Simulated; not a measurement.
# Property card for Te$_{2}$Pb$_{5}$Se$_{3}$

Computed with an electronic-structure code, DFT PBE, scalar-relativistic, plane waves, PAW.

Cutoff 420 eV; k points 12×12×12 on the computed 10-atom cell (Γ-centred); Gaussian smearing, width 0.02 eV; no spin polarisation.

The structure is relaxed at this level of theory with its symmetry kept, and needn't be the ground state of this composition.

```xyz
10
Lattice="-2.2540 2.2540 15.9038 2.2540 -2.2540 15.9038 2.2540 2.2540 -15.9038" Properties=species:S:1:pos:R:3 pbc="T T T"
Te    0.0000    0.0000   28.5783
Te    0.0000    0.0000    3.2292
Pb    0.0000    0.0000   25.3143
Pb    0.0000    0.0000   12.7464
Pb    0.0000    0.0000    0.0000
Pb    0.0000    0.0000   19.0611
Pb    0.0000    0.0000    6.4932
Se    0.0000    0.0000   15.9038
Se    0.0000    0.0000   22.2581
Se    0.0000    0.0000    9.5494
```

| Property | Result |
| --- | --- |
| Space group | I4/mmm (No. 139) |
| Volume per atom | 32.32 Å³ |
| Formation energy from the elements' standard states (uncorrected) | -0.476 eV/atom |
| Kohn–Sham band gap | 0.38 eV, direct at N |
| Orbital (Löwdin) character of the top 1 eV of the valence band | Te 5p 38 %, Se 4p 38 %, Pb 6s 12 %, Pb 6p 9 % |
| Orbital (Löwdin) character of the lowest 1 eV of the conduction band | Pb 6p 75 %, Se 4s 8 %, Se 4p 7 % |
| Electron masses at the edge by direction of the standard setting (m_e; one valley, along these axes only; no spin-orbit coupling) | x: 0.19; y: 0.13; z: 0.15 |
| Hole masses at the edge by direction of the standard setting (m_e; one valley, along these axes only; no spin-orbit coupling) | x: 0.23; y: 0.089; z: 0.23 |
| Bader charge by site (e) | Te (2 in the cell) -0.69, Pb (2 in the cell) 0.86, Pb (2 in the cell) 0.75, Pb (1 in the cell) 0.83, Se (1 in the cell) -0.89, Se (2 in the cell) -0.89 |

Spin-orbit coupling is left out, which matters for the bands of heavy elements.

The cell was found from a structure generator's guess, not taken from experiment. Kohn–Sham gaps at this level usually fall short of measured ones. Löwdin shares on free-atom orbitals overweight diffuse shells in the empty bands.

Wall times with 10 atoms in the input, where recorded: PBE single point, 13 min; PBE cell relaxation, 15 min. They ran on 4 threads of Intel Xeon at 2.5 GHz (Skylake/Cascade Lake). Launch command: `dft run input.yaml --threads 4 --pin off --max-ram 8192MiB --backend cpu --events-out ev --progress --plain --runs-dir out`. The times give a sense of scale, and aren't a controlled comparison. The hosts were shared, and the program was a development build.
